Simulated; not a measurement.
# Relaxing AsH3

Computed with an electronic-structure code, DFT PBE, scalar-relativistic, plane waves, PAW. Cutoff 420 eV, Γ-centred k mesh, Gaussian smearing, no spin polarisation in the final step.

The start puts AsH3 on the Na3As structure type (P6_3/mmc, No. 194), with H in place of Na, at a guessed volume.

```xyz
8
Lattice="4.4591 0.0000 0.0000 -2.2295 3.8617 0.0000 0.0000 0.0000 7.7901" Properties=species:S:1:pos:R:3 pbc="T T T"
H     0.0000    0.0000    1.9475
H     0.0000    0.0000    5.8426
H     0.0000    2.5744    4.5440
H     2.2295    1.2872    0.6489
H     0.0000    2.5744    7.1412
H     2.2295    1.2872    3.2461
As    0.0000    2.5744    1.9475
As    2.2295    1.2872    5.8426
```

Cell and atoms relax at zero pressure; the relaxation can't lower the symmetry of the start. After a coarse first stage the cell is made exact in the group found at 0.06 Å.

Energies over the elements count from the elements' standard structures at the same level (H₂ as a molecule), with no empirical corrections.

Task: What does it relax into?

Result: It keeps P6_3/mmc (No. 194), but not the shape of the type it started on. Conventional cell: a = 3.256 Å, c = 8.378 Å. H on Wyckoff site b (2 atoms of the primitive cell) has 3 As at 1.88 Å; H on Wyckoff site f (4 atoms of the primitive cell) is coordinated by 1 As at 1.69 Å and 3 H at 2.04 Å; around As lie 2 H at 1.69 Å and 3 H at 1.88 Å.

Space group P6_3/mmc (No. 194). a = 3.256 Å, b = 3.256 Å, c = 8.378 Å, α = 90.00°, β = 90.00°, γ = 120.00°
| atom | site | symmetry | x | y | z |
| --- | --- | --- | --- | --- | --- |
| H | 2b | -6m2 | 0.0000 | 0.0000 | 0.2500 |
| H | 4f | 3m. | 0.3333 | 0.6667 | 0.4522 |
| As | 2c | -6m2 | 0.3333 | 0.6667 | 0.2500 |

Task: What are its volume, energy, density and gap?

Result: The volume per atom is 9.6 Å³ and the density is 3.4 g/cm³. The energy over the elements is 0.73 eV/atom. The gap on the 12×12×6 mesh is 0 eV (a metal).

The final run used a 12×12×6 mesh on its 8-atom cell and 0.10 eV smearing. The k mesh leaves about 4 meV/atom of noise in metals. No dispersion correction is applied, so the spacing between layers, chains or molecules is poorly fixed, and with it the volume and density. Symmetry constrained the relaxation, so the result can be a saddle point.

Run times: 5 timed runs behind this (inputs of 2 to 8 atoms) took 2.6 to 53 s of wall time each (median 16 s), on one thread of Intel Xeon Platinum 8488C (Sapphire Rapids), where recorded. Of these: PBE single point, 2.6 s; PBE cell relaxation (2 runs), 42 to 53 s each. Launch command of the longest: `dft run input.yaml --threads 1 --pin off --max-ram 2560MiB --backend cpu --events-out ev --progress --plain --runs-dir out`. This isn't a like-for-like benchmark. Some hosts were shared with other jobs. The program was a development build.
